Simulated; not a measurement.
**What a trial cell of Te₂As relaxes into**

Computed with DFT PBE, scalar-relativistic, plane waves, PAW. Cutoff 420 eV, Gaussian smearing, Γ-centred meshes. Cell and atoms relax first on a coarse mesh, the cell is then made exact in the group found at 0.06 to 0.08 Å, and last on a converged mesh; the steps can't lower the symmetry of their start. No spin polarisation.

The guess for Te₂As was proposed by analogy with related compounds (C2/m, No. 12). Its size is a guess.

```
Te As
1.0
     5.52500   -1.99500    0.00000
     5.52500    1.99500    0.00000
    -4.51141    0.00000    8.00645
Te As
4 2
Direct
  0.13900 0.13900 0.52600
  0.86100 0.86100 0.47400
  0.40500 0.40500 0.10700
  0.59500 0.59500 0.89300
  0.15500 0.15500 0.19600
  0.84500 0.84500 0.80400
```

Formation energies are uncorrected and refer to the elements' standard structures at the same level.

Question: Describe the relaxed structure.

Answer: The symmetry stays C2/m (No. 12). The volume per atom grows by 3.5 %, from 29.4 to 30.4 Å³. The shortest distance goes from 2.87 Å (Te–Te) to 2.66 Å (Te–As). The end is written in a standard setting, so origin, axes and order of atoms can differ from the start's. Conventional cell: a = 11.563 Å, b = 4.179 Å, c = 9.313 Å, β = 125.8°. Te on its first site is surrounded by 1 Te at 2.81 Å and 2 As at 2.92 Å; around Te on its second site lie 1 As at 2.66 Å and 2 As at 3.00 Å; As has 1 Te at 2.66 Å and 4 Te at 2.92–3.00 Å.

```xyz
6
Lattice="5.7813 -2.0896 0.0000 5.7813 2.0896 0.0000 -5.4417 0.0000 7.5578" Properties=species:S:1:pos:R:3 pbc="T T T"
Te    4.3385    0.0000    3.1976
Te    1.7824    0.0000    4.3602
Te   -1.1443    0.0000    6.5770
Te    7.2652    0.0000    0.9808
As   -3.7971    0.0000    6.3968
As    9.9181    0.0000    1.1610
```

Question: Give its energy and gap.

Answer: The energy over the elements is +0.05 eV/atom and the gap on the 8×8×4 mesh of the 6-atom cell is 0 eV (a metal).

It can't be a ground state, since the elements alone are lower.

The last run used Gaussian smearing of 0.10 eV. Weakly bound directions are ill-defined at this level, which has no dispersion term. These runs have no spin–orbit coupling, which can matter for Te. The reference forms of As and Te are held partly by dispersion forces, which this level lacks. A later test with randomly moved atoms came back to the same energy, though modes that don't fit the test's cell weren't probed.

Time and hardware: of two of the runs behind this (PBE cell relaxation; inputs of 6 atoms), the shorter took 3.1 min of wall time and the longer 5.5 min, on one thread of Intel Xeon at 2.7 GHz. Launch command: `dft run input.yaml --threads 1 --pin off --max-ram 2560MiB --backend cpu --events-out ev --progress --plain --runs-dir out`. The hosts were shared with other jobs. The program was a development build.
